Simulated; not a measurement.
Theory: DFT PBE, scalar-relativistic, plane waves, PAW. Settings: cutoff 420 eV, Γ-centred meshes spaced at most about 0.3 Å⁻¹, and about 0.25 Å⁻¹ or finer for metals (2π included), Gaussian smearing. Spin is collinear.

All energies are static (0 K, no zero-point motion).

Two relaxed structures of Al₃CrN₄:

A. (parallel moments up to 2.3 μB)

```cif
data_structure
_symmetry_space_group_name_H-M 'P4/mmm'
_symmetry_Int_Tables_number 123
_cell_length_a 2.9020
_cell_length_b 2.9020
_cell_length_c 8.1962
_cell_angle_alpha 90.000
_cell_angle_beta 90.000
_cell_angle_gamma 90.000
_cell_volume 69.02
loop_
_atom_site_label
_atom_site_type_symbol
_atom_site_symmetry_multiplicity
_atom_site_Wyckoff_symbol
_atom_site_fract_x
_atom_site_fract_y
_atom_site_fract_z
_atom_site_occupancy
Al1 Al 1 a 0.00000 0.00000 0.00000 1
Al2 Al 2 h 0.50000 0.50000 0.24898 1
Cr1 Cr 1 b 0.00000 0.00000 0.50000 1
N1 N 2 g 0.00000 0.00000 0.24626 1
N2 N 1 d 0.50000 0.50000 0.50000 1
N3 N 1 c 0.50000 0.50000 0.00000 1
```

B. (parallel moments up to 2.3 μB)

```cif
data_structure
_symmetry_space_group_name_H-M 'Pm-3m'
_symmetry_Int_Tables_number 221
_cell_length_a 4.1053
_cell_length_b 4.1053
_cell_length_c 4.1053
_cell_angle_alpha 90.000
_cell_angle_beta 90.000
_cell_angle_gamma 90.000
_cell_volume 69.19
loop_
_atom_site_label
_atom_site_type_symbol
_atom_site_symmetry_multiplicity
_atom_site_Wyckoff_symbol
_atom_site_fract_x
_atom_site_fract_y
_atom_site_fract_z
_atom_site_occupancy
Al1 Al 3 d 0.00000 0.00000 0.50000 1
Cr1 Cr 1 b 0.50000 0.50000 0.50000 1
N1 N 3 c 0.50000 0.50000 0.00000 1
N2 N 1 a 0.00000 0.00000 0.00000 1
```

Question: Which placement of the atoms is lower in energy, and by how much?

Answer: A is lower, by 6 meV/atom. The two share one framework of sites and differ in which element sits where. A has Al and Cr ordered on rock salt sites, space group P4/mmm (No. 123), 8.6 Å³/atom and no gap on its mesh; B has Al and Cr ordered on rock salt sites, space group Pm-3m (No. 221), 8.6 Å³/atom and a gap of 0.17 eV. Counting N atoms around Al and Cr (those within 1.25 times the shortest such distance or 1.15 times the sum of covalent radii, 1.27 where that leaves under three), A and B both have Al 6, Cr 6. Both come from invented guesses.

For metals, differences of a few meV/atom aren't resolved. Kohn–Sham gaps at this level usually fall short of measured ones. Another magnetic order may lie lower. Cells relaxed within their symmetry can be saddle points.
